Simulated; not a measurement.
The calculation used DFT PBE, scalar-relativistic, plane waves, PAW. All cells share a 420 eV cutoff and Γ-centred k meshes spaced at most about 0.3 Å⁻¹ (about 0.25 or finer for metals, 2π included). No spin polarisation.

Temperature and zero-point effects are left out.

Two forms of Bi3O were relaxed alike.

A.

```cif
data_structure
_symmetry_space_group_name_H-M 'P6/mmm'
_symmetry_Int_Tables_number 191
_cell_length_a 5.3898
_cell_length_b 5.3898
_cell_length_c 4.5062
_cell_angle_alpha 90.000
_cell_angle_beta 90.000
_cell_angle_gamma 120.000
_cell_volume 113.37
loop_
_atom_site_label
_atom_site_type_symbol
_atom_site_symmetry_multiplicity
_atom_site_Wyckoff_symbol
_atom_site_fract_x
_atom_site_fract_y
_atom_site_fract_z
_atom_site_occupancy
Bi1 Bi 2 d 0.33333 0.66667 0.50000 1
Bi2 Bi 1 a 0.00000 0.00000 0.00000 1
O1 O 1 b 0.00000 0.00000 0.50000 1
```

B.

```cif
data_structure
_symmetry_space_group_name_H-M 'P4/mmm'
_symmetry_Int_Tables_number 123
_cell_length_a 3.3384
_cell_length_b 3.3384
_cell_length_c 8.7348
_cell_angle_alpha 90.000
_cell_angle_beta 90.000
_cell_angle_gamma 90.000
_cell_volume 97.35
loop_
_atom_site_label
_atom_site_type_symbol
_atom_site_symmetry_multiplicity
_atom_site_Wyckoff_symbol
_atom_site_fract_x
_atom_site_fract_y
_atom_site_fract_z
_atom_site_occupancy
Bi1 Bi 2 h 0.50000 0.50000 0.82391 1
Bi2 Bi 1 b 0.00000 0.00000 0.50000 1
O1 O 1 a 0.00000 0.00000 0.00000 1
```

Question: Which would you expect to be lower, and how large is the difference?

Answer: B is lower, by 46 meV/atom. A has space group P6/mmm (No. 191), 28.3 Å³/atom and no gap on its mesh; B has space group P4/mmm (No. 123), 24.3 Å³/atom and no gap. Counting Bi atoms around O (those within 1.25 times the shortest such distance or 1.15 times the sum of covalent radii; the shortest distance is added where it is long for a bond), A has O 2 and B has O 8 from 2.8 Å. The denser one is the lower, and pressure would at first widen the difference. In A, Bi on a site of symmetry -6m2 has 3 O at 3.11 Å and 3 Bi at 3.11 Å; around Bi on a site of symmetry 6/mmm lie 2 O at 2.25 Å; O has 2 Bi at 2.25 Å and 6 Bi at 3.11 Å. In B, around Bi on a site of symmetry 4mm lie 4 O at 2.82 Å, 1 Bi at 3.08 Å, 4 Bi at 3.34 Å and 4 Bi at 3.68 Å; Bi on a site of symmetry 4/mmm is surrounded by 4 Bi at 3.34 Å and 8 Bi at 3.68 Å; O has 8 Bi at 2.82 Å and 4 O at 3.34 Å. Both come from invented guesses. The lowest form computed isn't among them: it has space group R3 (No. 146), 31.0 Å³/atom and lies 178 meV/atom below the best shown.

These runs have no spin–orbit coupling, which can matter for Bi. In P6/mmm, P4/mmm an odd number of electrons in the primitive cell allows no gap without spin; a larger cell or a magnetic state could open one. Cells relaxed within their symmetry can be saddle points. Some candidate types were left out of the draw beforehand, so a known form may be missing.
